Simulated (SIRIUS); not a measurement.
ZrO:

```xyz
2
Lattice="1.8266 -2.9188 0.0000 1.8266 2.9188 0.0000 0.0000 0.0000 2.6199" Properties=species:S:1:pos:R:3 pbc="T T T"
Zr    0.0000    0.0000    0.0000
O     1.8266    0.0000    0.0000
```

The cell was built by a generator and needn't be a form met in nature.

Base run:

| Property | Result |
| --- | --- |
| Program | SIRIUS 7.10.0 |
| Functional | PW86PBE |
| Potentials or basis | PseudoDojo 0.4.1 PBE standard (scalar relativistic) |
| Cutoff | 1152 eV |
| Density cutoff | 4606 eV |
| k mesh | 6 × 6 × 7 |
| Occupations | fermi-dirac, width 0.05 eV |
| Spin | no spin polarisation |

Its results: band gap on the k mesh none (metal or under the smearing width); pressure 71.8 GPa.

Problem. After a change of settings the same cell gave: band gap on the k mesh none (metal or under the smearing width); pressure 65.8 GPa. Which change was it?
A. functional from PW86PBE to revPBE; libxc names from ["XC_GGA_X_PW86", "XC_GGA_C_PBE"] to ["XC_GGA_X_PBE_R", "XC_GGA_C_PBE"]
B. functional from PW86PBE to PBEsol; libxc names from ["XC_GGA_X_PW86", "XC_GGA_C_PBE"] to ["XC_GGA_X_PBE_SOL", "XC_GGA_C_PBE_SOL"]
C. functional from PW86PBE to PW91; libxc names from ["XC_GGA_X_PW86", "XC_GGA_C_PBE"] to ["XC_GGA_X_PW91", "XC_GGA_C_PW91"]
D. functional from PW86PBE to AM05; libxc names from ["XC_GGA_X_PW86", "XC_GGA_C_PBE"] to ["XC_GGA_X_AM05", "XC_GGA_C_AM05"]

Solution. C.

Caveats: the pressure on the cell as given is tens of GPa; the potentials were made for another functional, which shifts forces and pressure.

Runs at the PBE level aren't shown here.

Cost: 10 timed runs behind this (inputs of 2 atoms) took 51 to 58 s of wall time each (median 52 s), on one thread of Arm Neoverse V1. For example: PW86PBE single point, 51 s; PW91 single point, 52 s; PBEsol single point, 52 s; AM05 single point, 52 s; revPBE single point, 56 s. Each time covers all that its run computed. The hosts were shared with other jobs.
